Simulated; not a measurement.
Theory: DFT PBE, scalar-relativistic, plane waves, PAW. All cells share a 420 eV cutoff and Γ-centred k meshes spaced at most about 0.3 Å⁻¹ (about 0.25 or finer for metals, 2π included). No spin polarisation.

All energies are static (0 K, no zero-point motion).

Task: Which of these relaxed structures of Ca2Ge3N is the lowest in energy?
A.

```xyz
6
Lattice="5.3954 0.0000 0.0000 -2.6977 4.6726 0.0000 0.0000 0.0000 8.5718" Properties=species:S:1:pos:R:3 pbc="T T T"
Ca    0.0000    3.1151    4.2859
Ca    2.6977    1.5575    4.2859
Ge    0.0000    0.0000    1.7485
Ge    0.0000    0.0000    6.8233
Ge    0.0000    0.0000    4.2859
N     0.0000    0.0000    0.0000
```

B.

```xyz
6
Lattice="4.1534 0.0000 0.0000 -2.0767 3.5970 0.0000 0.0000 0.0000 8.2492" Properties=species:S:1:pos:R:3 pbc="T T T"
Ca    2.0767    1.1990    1.9016
Ca    2.0767    1.1990    6.3476
Ge    0.0000    0.0000    4.1246
Ge    0.0000    2.3980    0.0000
Ge    0.0000    2.3980    4.1246
N     0.0000    0.0000    0.0000
```

C.

```xyz
6
Lattice="4.9659 0.0000 0.0000 0.0000 4.9659 0.0000 0.0000 0.0000 6.0318" Properties=species:S:1:pos:R:3 pbc="T T T"
Ca    0.0000    2.4829    3.0159
Ca    2.4829    0.0000    3.0159
Ge    2.4829    2.4829    0.0000
Ge    0.0000    2.4829    0.0000
Ge    2.4829    0.0000    0.0000
N     2.4829    2.4829    3.0159
```

Result: B. The next of these, C, lies 0.31 eV/atom higher. Forms: B P-6m2; C P4/mmm; A P6/mmm. Counting Ge or N atoms around Ca (for each partner element, those within 1.25 times its shortest distance or 1.15 times the sum of covalent radii, where it is the nearest in units of that sum or under 1.3): B has Ca 12; C has Ca 4; A has Ca 3. B holds Ge–Ge nets (shortest 2.40 Å); C holds Ge–Ge nets (shortest 2.48 Å); A holds Ge–Ge units of three or more atoms (shortest 2.54 Å). All come from invented guesses. The lowest form computed isn't among them: it has space group P-3m1 (No. 164), 20.5 Å³/atom and lies 292 meV/atom below the best shown.

A magnetic state wasn't ruled out in cells without spin, among them P-6m2, P4/mmm, P6/mmm. Cells relaxed within their symmetry can be saddle points. Some structure types and database cells were kept out of the candidates from the start, so a known form may be missing.
